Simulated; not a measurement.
# Energy ranking of SnGeP₆ structures

Computed with DFT PBE, scalar-relativistic, plane waves, PAW. All cells share a 420 eV cutoff and Γ-centred k meshes spaced at most about 0.3 Å⁻¹ (about 0.25 or finer for metals, 2π included). No spin polarisation.

Formation energies are uncorrected and refer to the elements' standard structures at the same level. The references include grey tin and black phosphorus.

Temperature and zero-point effects are left out. Only the structures computed here compete, so a lower one can exist. For metals, differences of a few meV/atom aren't resolved. No dispersion correction is applied, so the spacing and binding between layers, chains or molecules are poorly described (P3m1 at 23.3 Å³/atom), and this can change margins and order among such cells. The reference form of P is held partly by dispersion forces, which this level lacks.

Invented guesses were relaxed alike, and ends that match in structure were merged. ΔE counts from the first row. Coordination counts P atoms around Ge and Sn (those within 1.25 times the shortest such distance or 1.15 times the sum of covalent radii; a plus sign parts nearer from farther groups).

```csv
#,reached from,type and space group,atoms,Å³/atom,coordination,ΔE (meV/atom),gap on mesh (eV)
1,a cell proposed by chemical analogy,R3m (No. 160),8,20.1,"Sn 3+3, Ge 3+3",0,0.00
2,a cell proposed by chemical analogy,Cm (No. 8),8,22.3,"Sn 4, Ge 3+1",94,0.00
3,a cell proposed by chemical analogy,P-3m1 (No. 164),16,23.1,"Sn 3+3, Ge 3",113,0.00
4,a cell proposed by chemical analogy,P3m1 (No. 156),8,23.3,"Sn 3, Ge 3",129,0.00
5,random cell,P3m1 (No. 156),8,26.0,"Sn 6+3, Ge 3",130,0.00
```

The lowest: Space group R3m (No. 160), trigonal, a = 7.289 Å, c = 10.459 Å. Around Sn lie 3 P at 2.64 Å and 3 P at 2.90 Å; Ge is surrounded by 3 P at 2.57 Å and 3 P at 2.96 Å; P on its first site has 2 P at 2.24 Å, 1 Ge at 2.57 Å and 1 Ge at 2.96 Å; around P on its second site lie 2 P at 2.24 Å, 1 Sn at 2.64 Å and 1 Sn at 2.90 Å. Its energy over the elements is −0.01 eV/atom. The formation energy is too near zero to say whether this cell lies below the elements. An observed structure of this formula, if there is one, may be missing.

```
Sn Ge P
1.0
     3.64474    2.10429    3.48637
    -3.64474    2.10429    3.48637
     0.00000   -4.20858    3.48637
Sn Ge P
1 1 6
Direct
  0.75386 0.75386 0.75386
  0.23685 0.23685 0.23685
  0.28662 0.28662 0.76197
  0.24145 0.69982 0.69982
  0.28662 0.76197 0.28662
  0.76197 0.28662 0.28662
  0.69982 0.69982 0.24145
  0.69982 0.24145 0.69982
```

The second: Space group Cm (No. 8), monoclinic, a = 12.195 Å, b = 7.124 Å, c = 4.205 Å, β = 102.7°. Around Sn lie 3 P at 2.64–2.67 Å and 1 P at 2.90 Å; Ge is surrounded by 3 P at 2.46–2.50 Å and 1 P at 3.02 Å; P on a site of symmetry 1 is surrounded by 2 P at 2.20–2.23 Å and 1 Ge at 2.50 Å; P on a second site of symmetry 1 is surrounded by 2 P at 2.22–2.23 Å and 1 Sn at 2.67 Å; 2 more sites not described. Counting P atoms around Ge and Sn, the first has Sn 3+3, Ge 3+3 and the second has Sn 4, Ge 3+1. The first and the second both hold P–P units of three or more atoms. Cells relaxed within their symmetry can be saddle points. Some structure types and database cells were kept out of the candidates from the start, so a known form may be missing.
